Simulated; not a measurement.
# CoSi₆Ru₅ (P4/mmm) at 3 levels of theory

One geometry, relaxed with PBE; plane waves with PAW potentials, scalar-relativistic. Collinear spin, ending at 0.8 μB a primitive cell. Gaps are the least over mesh and band path; pressure is positive in compression.

```cif
data_structure
_symmetry_space_group_name_H-M 'P4/mmm'
_symmetry_Int_Tables_number 123
_cell_length_a 4.1362
_cell_length_b 4.1362
_cell_length_c 8.7250
_cell_angle_alpha 90.000
_cell_angle_beta 90.000
_cell_angle_gamma 90.000
_cell_volume 149.27
loop_
_atom_site_label
_atom_site_type_symbol
_atom_site_symmetry_multiplicity
_atom_site_Wyckoff_symbol
_atom_site_fract_x
_atom_site_fract_y
_atom_site_fract_z
_atom_site_occupancy
Co1 Co 1 c 0.50000 0.50000 0.00000 1
Si1 Si 4 i 0.00000 0.50000 0.83729 1
Si2 Si 2 e 0.00000 0.50000 0.50000 1
Ru1 Ru 2 g 0.00000 0.00000 0.66864 1
Ru2 Ru 2 h 0.50000 0.50000 0.66984 1
Ru3 Ru 1 a 0.00000 0.00000 0.00000 1
```

```
level  cutoff (eV)   k mesh  gap (eV)  pressure (GPa)  largest moment (μB)
  PBE          420  10×10×6         0             0.0                 0.65
```

Q: What comes out on the same cell with r2SCAN, PBEsol?

A:
```tsv
level	cutoff (eV)	k mesh	gap (eV)	pressure (GPa)	largest moment (μB)
r2SCAN	500	10×10×6	0	-5.9	1.10
PBEsol	420	10×10×6	0	-7.0	0.59
```

The state reached may not be the lowest one.

The cell was found from a structure generator's guess, not taken from experiment.

Run times: 4 of the runs behind this (inputs of 12 atoms) took 3 to 8.3 min of wall time each, on 4 threads of Intel Xeon at 2.5 GHz (Skylake/Cascade Lake). For example: PBEsol single point, 4.1 min; r2SCAN single point, 7.4 min; PBE cell relaxation, 8.3 min. The times give a sense of scale, and aren't a controlled comparison. The hosts were shared, so the times are rough. The program was a development build.
